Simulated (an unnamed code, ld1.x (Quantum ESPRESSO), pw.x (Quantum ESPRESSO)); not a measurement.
# Ta: does the PAW potential hold in the solid?

ld1.x (Quantum ESPRESSO) 7.5 input, shortened:

```
&input
   title='Ta', zed=73., rel=1, dft='PBE', iswitch=3,
   config='[Xe] 4f14 5d3 5f-2 6s1.75 6p0.25'
 /
 &inputp
   pseudotype=3, lpaw=.true., tm=.true., lloc=-1, rcloc=2.00,
   nlcc=.true., new_core_ps=.true., rcore=1.35,
   which_augfun='BESSEL', rmatch_augfun=1.85
 /
7
5S  1  0   2.00   0.00  1.80  2.10  0.0
6S  2  0   1.75   0.00  1.80  2.10  0.0
5P  2  1   6.00   0.00  1.70  1.95  0.0
6P  3  1   0.25   0.00  1.70  1.95  0.0
5D  3  2   3.00   0.00  2.15  2.30  0.0
5D  3  2   0.00   2.25  2.15  2.30  0.0
5F  4  3  -2.00   0.35  2.10  2.35  0.0
 &test
   configts(1)='5s2 5p6 5d3 6s1.75 6p0.25'
 /
```

Crystal test: fcc Ta in pw.x 7.5, no spin, 13³ k-points, Fermi–Dirac smearing 0.01 Ry, cutoffs 40/320 Ry. The lattice is a test structure that the element need not adopt, and mesh and smearing are coarse.

pw.x input:

```
&control
  calculation='scf', prefix='x', pseudo_dir='./', outdir='./tmp', tstress=.true., disk_io='none'
/
&system
  ibrav=0, nat=1, ntyp=1, ecutwfc=40, ecutrho=320, nbnd=14,
  occupations='smearing', smearing='fd', degauss=0.01
/
&electrons
  conv_thr=1e-09, mixing_beta=0.4, electron_maxstep=70
/
ATOMIC_SPECIES
Ta 1.0 Ta.UPF
CELL_PARAMETERS angstrom
  0.00000000 2.11534489 2.11534489
  2.11534489 0.00000000 2.11534489
  2.11534489 2.11534489 0.00000000
ATOMIC_POSITIONS crystal
Ta 0.0000 0.0000 0.0000
K_POINTS automatic
13 13 13 0 0 0
```

```bash
pw.x < Ta.scf.in > Ta.scf.out
```

How does the run end?

Failed (cdiaghg: S matrix not positive definite). The atomic test gives a lowest overlap eigenvalue of -27.51 in the p channel. The ghost test of this file was not conclusive. Its overlap operator is not positive definite. Atomic configuration tests: test run stopped at test 2 of 7 (negative rho). The log shows:

```
Message from routine setup:
     using ibrav=0 with symmetry is DISCOURAGED, use correct ibrav instead
     lattice parameter (alat)  =       5.6532  a.u.
     unit-cell volume          =     127.7527 (a.u.)^3
     number of electrons       =        13.00
     number of Kohn-Sham states=           14
     kinetic-energy cutoff     =      40.0000  Ry
     charge density cutoff     =     320.0000  Ry
     scf convergence threshold =      1.0E-09
     Exchange-correlation= SLA  PW   PBX  PBC
     number of k points=    84  Fermi-Dirac smearing, width (Ry)=  0.0100
     Error in routine cdiaghg (25):
     S matrix not positive definite
```
